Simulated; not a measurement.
**Sb started on an O site in rutile TiO2, 72 atoms, charge −1**

All numbers below come from DFT, PBEsol, PAW, plane waves.

Command:

```sh
dft run in.yaml --threads 8 --pin off --max-ram 118750MiB --runs-dir r --events-out ev --progress --plain --backend cuda --devices 0, --max-vram 170GiB
```

The input less its lattice and atoms:

```yaml
crystal:
  symmetry: { detect: false }
kpoints:
  mp_grid: { grid: [1, 1, 1], shift: [0.25, 0.25, 0.25] }
hamiltonian:
  xc: pbesol
total_charge: -1
scf:
  occupations: { method: fermi_dirac, width: 0.01 }
relax:
  f_tol: 0.03
  max_steps: 80
  escape_saddle: false
  adjacent_minimum: "off"
output:
  forces: true
  eigenvalues: true
  populations: true
  charged_corrections: { epsilon: 100 }
```

Start:

```xyz
72
Lattice="9.1828 0.0000 0.0000 0.0000 9.1828 0.0000 0.0000 0.0000 8.8166" Properties=species:S:1:pos:R:3 pbc="T T T"
Ti    9.1675    0.0214    8.8157
Ti    9.1694    0.0060    2.9067
Ti    0.0249    9.1673    5.8680
Ti    0.0205    4.5671    8.7808
Ti    9.1801    4.6274    2.9723
Ti    0.0037    4.5573    5.8780
Ti    4.5946    0.0073    8.7929
Ti    4.5769    0.0445    2.9071
Ti    4.5809    0.0167    5.8895
Ti    4.6210    4.5804    0.0076
Ti    4.5821    4.5970    2.9402
Ti    4.5844    4.5670    5.8837
Ti    2.2769    2.3427    1.4500
Ti    2.2806    2.2832    4.4007
Ti    2.3121    2.2605    7.3259
Ti    2.3283    6.9050    1.4649
Ti    2.2964    6.8988    4.4028
Ti    2.3085    6.9298    7.3365
Ti    6.9033    2.2894    1.5007
Ti    6.8723    2.2888    4.3990
Ti    6.9050    2.2877    7.3598
Ti    6.9117    6.8744    1.4814
Ti    6.8795    6.8793    4.3877
Ti    6.8834    6.8905    7.3555
O     1.4033    1.3732    8.8059
O     1.4395    1.3881    2.9457
O     1.3692    1.3744    5.8712
O     1.3847    5.9951    8.8163
O     1.3917    5.9772    2.9387
O     1.4026    5.9982    5.9053
O     5.9986    1.3899    8.7949
O     5.9552    1.3644    2.9580
O     6.0223    1.3863    5.8748
O     5.9823    5.9934    0.0009
O     5.9903    5.9965    2.9340
O     5.9890    6.0070    5.8799
O     3.1559    3.1389    0.0005
O     3.2176    3.2585    2.9400
O     3.2135    3.1851    5.8761
O     3.2202    7.7622    8.7941
O     3.1798    7.8257    2.9373
O     3.1907    7.7582    5.8628
O     7.7955    3.2228    0.0118
O     7.7794    3.1938    2.9413
O     7.7885    3.1750    5.8548
O     7.7943    7.7847    8.8137
O     7.8052    7.7912    2.8839
O     7.7693    7.7687    5.8624
O     0.8974    3.7171    1.4727
O     0.9344    3.7260    4.4138
O     0.9212    3.6748    7.3630
O     0.8857    8.2789    1.5127
O     0.8892    8.2696    4.4203
O     0.9252    8.2945    7.3791
O     5.4531    3.6712    1.4841
O     5.4819    3.6716    7.3644
O     5.4797    8.2616    1.4796
O     5.4783    8.2945    4.4018
O     5.5127    8.2972    7.3542
O     3.6949    0.8975    1.4606
O     3.6904    0.8897    4.4101
O     3.6567    0.8835    7.3438
O     3.6858    5.5010    1.4250
O     3.7022    5.5156    4.3771
O     3.7313    5.5143    7.3632
O     8.2743    0.8980    1.4726
O     8.2771    0.8794    4.4097
O     8.2924    0.8714    7.3269
O     8.2793    5.4894    1.4582
O     8.3001    5.4596    4.4094
O     8.3021    5.5064    7.3797
Sb    5.4894    3.7067    4.4183
```

Steps:

| step | energy less the first (eV) | largest force component (eV/Å) |
| --- | --- | --- |
| start | 0.000 | 14.140 |
| 1 | -7.584 | 6.636 |
| 2 | -10.717 | 2.130 |
| 3 | -11.841 | 0.813 |
| 4 | -12.234 | 0.764 |
| 5 | -12.547 | 0.539 |
| 6 | -12.807 | 0.417 |
| 7 | -13.032 | 0.787 |
| 8 | -13.084 | 1.728 |
| 9 | -13.316 | 0.568 |
| 10 | -13.471 | 0.292 |
| 11 | -13.536 | 0.329 |
| 12 | -13.606 | 0.292 |
| 13 | -13.670 | 0.212 |
| 14 | -13.713 | 0.193 |
| 15 | -13.719 | 0.179 |
| 16 | -13.727 | 0.054 |
| 17 | -13.728 | 0.043 |
| 18 | -13.729 | 0.030 |
| 19 | -13.729 | 0.007 |

End:

```xyz
72
Lattice="9.1828 0.0000 0.0000 0.0000 9.1828 0.0000 0.0000 0.0000 8.8166" Properties=species:S:1:pos:R:3 pbc="T T T"
Ti    9.0866    0.0442    8.8068
Ti    0.0737    9.1546    2.8613
Ti    0.1141    0.0125    5.9354
Ti    9.1225    4.6357    0.0037
Ti    0.1316    4.5284    2.8776
Ti    0.1784    4.5331    5.9500
Ti    4.6650    9.1409    0.0065
Ti    4.4702    9.1447    2.8843
Ti    4.5145    9.1525    5.9310
Ti    4.6739    4.4941    8.8099
Ti    4.3029    4.7033    2.7642
Ti    4.2723    4.7401    6.0479
Ti    2.2684    2.2098    1.4327
Ti    2.3193    2.2517    4.3961
Ti    2.3528    2.2779    7.3783
Ti    2.2154    6.8942    1.4231
Ti    2.2599    6.8901    4.4091
Ti    2.2874    6.9774    7.3948
Ti    6.8858    2.3798    1.4474
Ti    6.8350    1.7157    4.3639
Ti    6.8285    2.3365    7.3686
Ti    6.8529    6.8061    1.4593
Ti    6.9622    7.2304    4.3952
Ti    6.9221    6.8613    7.3631
O     1.3939    1.3809    8.7733
O     1.4046    1.3814    2.9629
O     1.4028    1.3984    5.8910
O     1.3348    6.0100    8.7830
O     1.3748    5.9468    2.9496
O     1.4011    5.9499    5.8895
O     5.9635    1.4068    0.0039
O     5.9264    1.3533    2.8231
O     5.9167    1.3855    5.9182
O     6.0045    5.9443    8.7943
O     6.0035    5.9567    3.0686
O     5.9915    5.9872    5.7775
O     3.2224    3.1664    0.0274
O     3.2160    3.1936    2.9440
O     3.2055    3.2135    5.8526
O     3.1467    7.8264    0.0336
O     3.1942    7.7337    2.9378
O     3.2253    7.7319    5.8513
O     7.7701    3.2148    8.7742
O     7.6891    3.1823    3.0779
O     7.7081    3.2058    5.7822
O     7.7805    7.7599    0.0285
O     7.8158    7.8054    2.8519
O     7.8269    7.7984    5.9256
O     0.9037    3.6425    1.4537
O     0.8884    3.6524    4.4009
O     0.9263    3.6723    7.3926
O     0.9116    8.2990    1.4516
O     0.9226    8.2465    4.4089
O     0.8913    8.2874    7.3582
O     5.5171    3.7329    1.5816
O     5.4711    3.7085    7.2078
O     5.4612    8.2073    1.4821
O     5.5856    8.4361    4.3926
O     5.4931    8.2277    7.3343
O     3.6643    0.8719    1.4534
O     3.6719    0.8846    4.4151
O     3.6736    0.8696    7.3447
O     3.6233    5.5335    1.3215
O     3.6602    5.4362    4.3937
O     3.6371    5.5687    7.5112
O     8.2913    0.9657    1.4761
O     8.3300    0.7840    4.4126
O     8.2429    0.9203    7.3334
O     8.2487    5.4392    1.5223
O     8.2022    5.4527    4.4189
O     8.2731    5.4486    7.2978
Sb    6.5494    4.3802    4.4825
```

The calculation finished and met its thresholds.

Time: 18 s of wall time on one NVIDIA GB200 with 8 processor threads, on a host shared with other runs; peak host memory 1.9 GiB.

**Question.** How much energy did the relaxation gain, and which atom moved most?

**Answer.** 13.73 eV in 19 steps, from a start with small random displacements; atom 72 (Sb) moved 1.26 Å, the median atom 0.09 Å (drift of the whole cell removed).

The run had no spin, and a state with a moment may lie lower. The one k point has no symmetry partners, which can distort the end along one axis.
